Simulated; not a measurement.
**How far is this Si3Ge2C5 from the hull?**

All numbers below come from DFT PBE, scalar-relativistic, plane waves, PAW. All cells share a 420 eV cutoff and Γ-centred k meshes spaced at most about 0.3 Å⁻¹ (2π included). No spin polarisation.

Formation energies are uncorrected and refer to the elements' standard structures at the same level.

These are static total energies at zero pressure. The reference form of C is held partly by dispersion forces, which this level lacks.

The competitors are the elements and 5 reference phases of this chemical system (from databases or known types: Si7C, Si7Ge, SiC, SiGe, SiGe2), relaxed at the same level; other known phases may be missing.

The candidate was reached from: Si/Ge ordered on a cell of SiC.

```cif
data_structure
_symmetry_space_group_name_H-M 'P 1'
_symmetry_Int_Tables_number 1
_cell_length_a 3.1590
_cell_length_b 3.1590
_cell_length_c 12.9292
_cell_angle_alpha 90.000
_cell_angle_beta 90.000
_cell_angle_gamma 120.000
_cell_volume 111.74
loop_
_atom_site_label
_atom_site_type_symbol
_atom_site_fract_x
_atom_site_fract_y
_atom_site_fract_z
_atom_site_occupancy
Si1 Si 0.00000 0.00000 0.80562 1
Si2 Si 0.33333 0.66667 0.00081 1
Si3 Si 0.66667 0.33333 0.19543 1
Ge1 Ge 0.00000 0.00000 0.39534 1
Ge2 Ge 0.33333 0.66667 0.60285 1
C1 C 0.00000 0.00000 0.95322 1
C2 C 0.66667 0.33333 0.34130 1
C3 C 0.33333 0.66667 0.14792 1
C4 C 0.00000 0.00000 0.54907 1
C5 C 0.33333 0.66667 0.75843 1
```

Problem. Is it stable, and against what?

Solution. Not stable. Its formation energy is 0.074 eV/atom. The lowest competing mixture at this composition is this:

| phase | space group | source | share of atoms | ΔE_f (eV/atom) |
| --- | --- | --- | --- | --- |
| Ge | - | element | 0.2000 | -0.0032 |
| C | - | element | 0.2000 | -0.0002 |
| SiC | P6_3mc (No. 186) | Materials Project | 0.6000 | -0.204 |

The lowest database cells of Ge (-0.0032) and C (-0.0002) lie slightly below the reference, hence the non-zero entries.

The mixture lies at -0.123 eV/atom, and the candidate lies 197 meV/atom above it. The candidate matches no cell in the subsets of the Crystallography Open Database and the Materials Project at hand. It is metastable at best. Whether it is a true minimum wasn't tested by phonons.
